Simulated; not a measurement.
Space group P-6m2 (No. 187). a = 2.987 Å, b = 2.987 Å, c = 11.637 Å, α = 90.00°, β = 90.00°, γ = 120.00°
```
atom  site  symmetry       x       y       z
  Zr    1a      -6m2  0.0000  0.0000  0.0000
  Ta    1b      -6m2  0.0000  0.0000  0.5000
  Ta    2g       3m. 0.0000  0.0000  0.7481
   N    2h       3m. 0.3333  0.6667  0.6232
   N    2h       3m. 0.3333  0.6667  0.8661
```

Equation of state of this ZrTa$_{3}$N$_{4}$ structure (not necessarily the ground state), with shape and atoms relaxed at each volume where symmetry leaves them free. It has no gap at any of these volumes. Level of theory: DFT PBE, scalar-relativistic, plane waves, PAW.

Cutoff 420 eV; k points 12×12×4 on the computed 8-atom cell (Γ-centred); Gaussian smearing, width 0.10 eV; no spin polarisation.

```json
{"V (Å³/atom)": "9.893", "E − E(largest V) (meV/atom)": "100.86", "P (GPa)": "50.58"}
{"V (Å³/atom)": "10.231", "E − E(largest V) (meV/atom)": "11.42", "P (GPa)": "34.75"}
{"V (Å³/atom)": "10.568", "E − E(largest V) (meV/atom)": "-47.14", "P (GPa)": "21.26"}
{"V (Å³/atom)": "10.905", "E − E(largest V) (meV/atom)": "-79.40", "P (GPa)": "9.78"}
{"V (Å³/atom)": "11.242", "E − E(largest V) (meV/atom)": "-89.33", "P (GPa)": "-0.01"}
{"V (Å³/atom)": "11.580", "E − E(largest V) (meV/atom)": "-80.23", "P (GPa)": "-8.34"}
{"V (Å³/atom)": "11.917", "E − E(largest V) (meV/atom)": "-54.90", "P (GPa)": "-15.44"}
{"V (Å³/atom)": "12.367", "E − E(largest V) (meV/atom)": "0.00", "P (GPa)": "-23.28"}
```

**Question.** Fit a third-order Birch–Murnaghan equation, E = E0 + (9V0B0/16)·[(x − 1)³B0' + (x − 1)²(6 − 4x)] with x = (V0/V)^(2/3), to E(V).

**Answer.** V0 = 11.24 Å³/atom, B0 = 301 GPa, B0' = 4.3.

Spin-orbit coupling is left out, which matters for the bands of heavy elements.

The cell was found from a proposed guess, not taken from experiment.

Run times: of two of the runs behind this (PBE cell relaxation; inputs of 8 atoms), the shorter took 17 s of wall time and the longer 2 min, on one thread of Intel Xeon Platinum 8259CL (Skylake/Cascade Lake). Launch command: `dft run input.yaml --threads 1 --pin off --max-ram 2560MiB --backend cpu --events-out ev --progress --plain --runs-dir out`. The hosts were shared, so the times are rough. The program was a development build.
